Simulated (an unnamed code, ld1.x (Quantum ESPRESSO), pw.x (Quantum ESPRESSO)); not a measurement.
**Ir (Z = 77): does the TM potential hold in the solid?**

```
Element                 : iridium (Ir)
Generator               : ld1.x (Quantum ESPRESSO) 7.5
Type                    : norm-conserving Troullier–Martins (Kleinman–Bylander form)
Functional              : PBEsol
Relativity              : scalar-relativistic
Frozen core             : [Xe] 4f14
Valence charge          : 9
Reference configuration : 5d7 6s2 6p0
Partial waves           : 6p (bound, empty): rc 2.80 bohr; 5d (bound): rc 1.98 bohr; 6s (bound): rc 2.46 bohr
Local potential         : the s channel
Core correction         : none
```

Atomic tests: cutoffs needed: 40 Ry and 45 Ry (the cutoffs (Ry, on a coarse ladder) from which the occupation-weighted sum of valence levels, in a spherical-Bessel basis at the reference potential, stays within 10 and 1 mRy of its value at 400 Ry); ghost test: no extra level below or beside the all-electron valence levels (p, d, s, f tested) (spherical-Bessel basis up to 400 Ry, 20 bohr box); largest excitation error: -71 meV (all-electron minus pseudo) for 5d6 6s0 6p0, out of 7 test configurations.

Crystal test: diamond Ir in pw.x 7.5, no spin, 8³ k-points, Fermi–Dirac smearing 0.01 Ry, cutoffs 55/220 Ry. The reference is all-electron LAPW (unnamed code) with the same functional, mesh and smearing; V0 and B0 come from Birch–Murnaghan fits to the pressures at five volumes. Errors are pseudo minus all-electron; Δ is the rms difference of the E(V) curves that follow from these fits, minima aligned, over ±6 % about the mean V0. Mesh and smearing are coarse, so the numbers serve the comparison and aren't converged zero-temperature values; the lattice is a test structure that the element need not adopt.

All-electron: a0 = 5.508 Å (V0 = 20.89 Å³/atom), B0 = 204.5 GPa.

**Question.** How far does the potential miss the all-electron equation of state?

**Answer.** mean pressure error (GPa): +8.88; a0 (Å): 5.585; a0 error (%): +1.40; B0 error (%): -6.8; Δ (meV/atom): 38.4. The largest radius (2.80 bohr) exceeds half the bond length (2.25 bohr), so the spheres overlap, which is one possible source of error among others. This is a poor potential for the solid.

```json
{"V (Å³/atom)": "19.847", "P all-electron (GPa)": "11.88", "P pseudo (GPa)": "22.26"}
{"V (Å³/atom)": "20.370", "P all-electron (GPa)": "5.48", "P pseudo (GPa)": "15.04"}
{"V (Å³/atom)": "20.892", "P all-electron (GPa)": "-0.03", "P pseudo (GPa)": "8.78"}
{"V (Å³/atom)": "21.414", "P all-electron (GPa)": "-4.78", "P pseudo (GPa)": "3.35"}
{"V (Å³/atom)": "21.937", "P all-electron (GPa)": "-8.86", "P pseudo (GPa)": "-1.35"}
```

**Question.** At the middle volume, how do free energy and pressure move when the wave cutoff is lowered (ecutrho kept at four times it)?

**Answer.**

| cutoff (Ry) | shift of F (meV/atom) | shift of P (GPa) |
| --- | --- | --- |
| 25 | +3810.3 | -120.99 |
| 33 | +433.7 | -22.48 |
| 44 | +4.7 | -0.44 |

The run at the middle volume (29 k-points, 9 iterations) took about 14 s on one core of a shared host (Neoverse-V1, 32 threads, 247 GiB, load 16).
